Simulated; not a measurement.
# Ga started on a Ca site in cubic perovskite CsCaF3, 40 atoms, charge +1

All numbers below come from DFT, PBEsol, PAW, plane waves.

Command:

```sh
dft run in.yaml --threads 7 --pin off --max-ram 13300MiB --runs-dir r --events-out ev --progress --plain
```

The input less its lattice and atoms:

```yaml
crystal:
  symmetry: { detect: false }
kpoints:
  mp_grid: { grid: [1, 1, 1], shift: [0.25, 0.25, 0.25] }
hamiltonian:
  xc: pbesol
total_charge: 1
scf:
  occupations: { method: fermi_dirac, width: 0.01 }
relax:
  f_tol: 0.03
  max_steps: 80
  escape_saddle: false
  adjacent_minimum: "off"
output:
  forces: true
  eigenvalues: true
  populations: true
  charged_corrections: { epsilon: 8 }
```

Start:

```
Cs Ga Ca F
1.0
     8.98883    0.00000    0.00000
     0.00000    8.98883    0.00000
     0.00000    0.00000    8.98883
Cs Ga Ca F
8 1 7 24
Direct
  0.00090 0.99539 0.99885
  0.00288 0.99712 0.50139
  0.99894 0.49720 0.99854
  0.99802 0.50363 0.49819
  0.50205 0.99958 0.00423
  0.50073 0.00069 0.50039
  0.49676 0.49678 0.00008
  0.50147 0.49832 0.50223
  0.25275 0.24731 0.25060
  0.24865 0.24866 0.75284
  0.25016 0.75097 0.24981
  0.24930 0.74960 0.74885
  0.75001 0.25079 0.24994
  0.75083 0.25044 0.74670
  0.74613 0.74820 0.25058
  0.74593 0.75049 0.75039
  0.25029 0.24873 0.00222
  0.25134 0.24850 0.49795
  0.24902 0.75146 0.00298
  0.24832 0.75254 0.50440
  0.74538 0.24877 0.99608
  0.75136 0.25123 0.50042
  0.75107 0.75281 0.99814
  0.74893 0.75010 0.50154
  0.99656 0.25095 0.24627
  0.00118 0.24844 0.75117
  0.00193 0.74692 0.25166
  0.00217 0.75068 0.74812
  0.49832 0.25134 0.25179
  0.49843 0.24972 0.74701
  0.50043 0.74884 0.24970
  0.50400 0.74807 0.74807
  0.24806 0.99726 0.25399
  0.25108 0.00115 0.75250
  0.24821 0.49934 0.25033
  0.24863 0.49870 0.74755
  0.75255 0.00199 0.25330
  0.75299 0.00144 0.75301
  0.75056 0.50100 0.24784
  0.75226 0.50005 0.74815
```

Steps:

| step | energy less the first (eV) | largest force component (eV/Å) |
| --- | --- | --- |
| start | 0.000 | 2.643 |
| 1 | -1.963 | 1.347 |
| 2 | -2.708 | 0.393 |
| 3 | -2.751 | 0.106 |
| 4 | -2.753 | 0.004 |

A structure on the way, about -2.71 eV from the start:

```
Cs Ga Ca F
1.0
     8.98883    0.00000    0.00000
     0.00000    8.98883    0.00000
     0.00000    0.00000    8.98883
Cs Ga Ca F
8 1 7 24
Direct
  0.99598 0.99556 0.99641
  0.99605 0.99566 0.50375
  0.99623 0.50359 0.99647
  0.99619 0.50364 0.50384
  0.50413 0.99576 0.99642
  0.50395 0.99603 0.50421
  0.50390 0.50339 0.99658
  0.50368 0.50338 0.50416
  0.24965 0.24961 0.25005
  0.24979 0.24951 0.75093
  0.25003 0.75038 0.25012
  0.25010 0.74966 0.75014
  0.75072 0.24952 0.25020
  0.74996 0.24965 0.75024
  0.74981 0.74951 0.25022
  0.75001 0.74957 0.75015
  0.24964 0.24939 0.03062
  0.24949 0.24937 0.46923
  0.24998 0.74973 0.00362
  0.25037 0.75006 0.49688
  0.74954 0.24953 0.00360
  0.74976 0.25011 0.49689
  0.75038 0.74982 0.00079
  0.74994 0.74954 0.49951
  0.02887 0.24944 0.24985
  0.00340 0.24939 0.75043
  0.00346 0.74961 0.25052
  0.00078 0.74966 0.75000
  0.46997 0.24943 0.25003
  0.49630 0.24963 0.75013
  0.49663 0.74982 0.25017
  0.49962 0.74937 0.75032
  0.24975 0.02902 0.24987
  0.25044 0.00316 0.75036
  0.24969 0.47003 0.24989
  0.25009 0.49610 0.75018
  0.75014 0.00307 0.25061
  0.74998 0.00026 0.75020
  0.75005 0.49620 0.24985
  0.75012 0.49901 0.75035
```

End:

```
Cs Ga Ca F
1.0
     8.98883    0.00000    0.00000
     0.00000    8.98883    0.00000
     0.00000    0.00000    8.98883
Cs Ga Ca F
8 1 7 24
Direct
  0.99798 0.99761 0.99821
  0.99807 0.99770 0.50214
  0.99806 0.50159 0.99828
  0.99822 0.50159 0.50216
  0.50193 0.99773 0.99830
  0.50190 0.99791 0.50212
  0.50192 0.50155 0.99848
  0.50181 0.50145 0.50202
  0.24990 0.24959 0.25014
  0.24995 0.24962 0.75055
  0.24996 0.74999 0.25019
  0.25000 0.74962 0.75020
  0.75035 0.24962 0.25018
  0.74996 0.24966 0.75020
  0.74996 0.74963 0.25023
  0.74994 0.74961 0.75017
  0.24988 0.24956 0.03326
  0.24987 0.24951 0.46690
  0.24990 0.74968 0.00336
  0.25004 0.74965 0.49702
  0.75000 0.24958 0.00336
  0.74997 0.24969 0.49703
  0.75004 0.74970 0.00110
  0.74990 0.74955 0.49930
  0.03300 0.24957 0.25012
  0.00312 0.24961 0.75025
  0.00313 0.74970 0.25026
  0.00087 0.74965 0.75012
  0.46672 0.24952 0.25008
  0.49678 0.24967 0.75022
  0.49680 0.74965 0.25014
  0.49907 0.74959 0.75026
  0.24988 0.03266 0.25009
  0.24996 0.00279 0.75024
  0.24985 0.46638 0.25010
  0.24996 0.49645 0.75022
  0.75003 0.00280 0.25024
  0.74991 0.00054 0.75011
  0.75000 0.49646 0.25017
  0.74997 0.49874 0.75027
```

The run converged.

Time: 25 s of wall time on 7 threads of a Neoverse-V2 processor, on a host shared with other runs; peak host memory 1.4 GiB.

(1) How much energy did the relaxation gain, and which atom moved most?

The one k point has no symmetry partners, which can distort the end along one axis.

Results:

(1) 2.75 eV in 4 steps, from a start with small random displacements (the gain also holds any tilting of the ideal host); atom 25 (F) moved 0.33 Å, the median atom 0.04 Å (drift of the whole cell removed).
